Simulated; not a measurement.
**What a change of settings does: VIr**

First run: DFT, PBE, all-electron PAW with datasets made for the crystal, scalar-relativistic.

Command: `dft run input.yaml --threads 1 --pin off --max-ram 2048MiB --backend cpu --events-out ev --progress --plain --runs-dir out` It took 96 s on 1 thread of Arm Neoverse V1, with other jobs on the host, peak memory 1.2 GiB.

```yaml
crystal:
  lattice:
    - [2.7497554673, 0.0, 0.0]
    - [0.0, 2.7497554673, 0.0]
    - [0.0, 0.0, 3.6746787031]
  atoms:
    - { symbol: V, position: [0.5, 0.5, 0.5], spin: 1.5 }
    - { symbol: Ir, position: [0.0, 0.0, 0.0] }
magnetization:
  spin_polarized: true
kpoints:
  mp_grid: { grid: [15, 15, 11] }
scf:
  occupations: { method: fermi_dirac, width: 0.05 }
hamiltonian:
  xc: pbe
  pseudopotentials: { kind: all_electron, datasets: crystal }
output:
  forces: true
  stress: true
  eigenvalues: true
  efg: { contact_densities: true }
```

The cell comes from a relaxation on PAW files under the same functional, begun from a database entry that needn't be the ground state.

It converges in 10 SCF iterations at a pressure of -0.02 GPa, cell moment 0.00 μB.

The input is then changed:

```diff
   occupations: { method: fermi_dirac, width: 0.05 }
+  mixing: { algorithm: broyden, beta: 0.95, ndim: 1, preconditioner: none }
+  max_iter: 100
 hamiltonian:
```

Question: Does this change harm the result?

Answer: Not here: the run converges in 25 SCF iterations at a pressure of -0.02 GPa, cell moment 0.00 μB, free energy 0.0 meV/atom against the first run's, and its energy lies within 1 meV/atom of the first run's.
